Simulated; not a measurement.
Level of theory: DFT PBE, scalar-relativistic, plane waves, PAW. Settings: cutoff 420 eV, Γ-centred meshes spaced at most about 0.3 Å⁻¹, and about 0.25 Å⁻¹ or finer for metals (2π included), Gaussian smearing. No spin polarisation.

Temperature and zero-point effects are left out.

Compare these two cells of Hf3ZrTe8, each relaxed at this level.

A. Space group P2/m (No. 10), monoclinic, a = 6.891 Å, b = 7.953 Å, c = 7.171 Å, β = 90.0°. Zr has 6 Te at 2.92 Å; around Hf on a site of symmetry 2/m lie 6 Te at 2.90 Å; Hf on a site of symmetry 2 is surrounded by 6 Te at 2.90 Å; around Te on a site of symmetry 1 lie 2 Hf at 2.90 Å and 1 Zr at 2.92 Å; around Te on a site of symmetry m lie 2 Hf at 2.90 Å and 1 Zr at 2.92 Å; 1 more site not described.

B. Space group P-3m1 (No. 164), trigonal, a = 3.977 Å, c = 28.638 Å. Zr is surrounded by 6 Te at 2.92 Å; around Hf on a site of symmetry 3m lie 6 Te at 2.90 Å; Hf on a site of symmetry -3m is surrounded by 6 Te at 2.90 Å; around Te on its first site lie 3 Hf at 2.90 Å; Te on its second site has 3 Hf at 2.90 Å; 2 more sites not described.

Question: Which arrangement of the elements on these sites is preferred, and by what margin?

Answer: They are level within the accuracy (under 1 meV/atom apart). The two share one framework of sites and differ in which element sits where. A has Zr and Hf ordered on cadmium iodide sites, space group P2/m (No. 10), 32.7 Å³/atom and no gap on its mesh; B has Zr and Hf ordered on cadmium iodide sites, space group P-3m1 (No. 164), 32.7 Å³/atom and no gap. Counting Te atoms around Hf and Zr (those within 1.25 times the shortest such distance or 1.15 times the sum of covalent radii, 1.27 where that leaves under three), A and B both have Hf 6, Zr 6. Both come from invented guesses. Shaken at random and relaxed again, A came back.

For metals, differences of a few meV/atom aren't resolved. No dispersion correction is applied, so the spacing and binding between layers, chains or molecules are poorly described (P2/m, P-3m1), and this can change margins and order among such cells. Spin–orbit coupling, which can matter for Hf and Te, is left out. Cells without such a test can be saddle points.
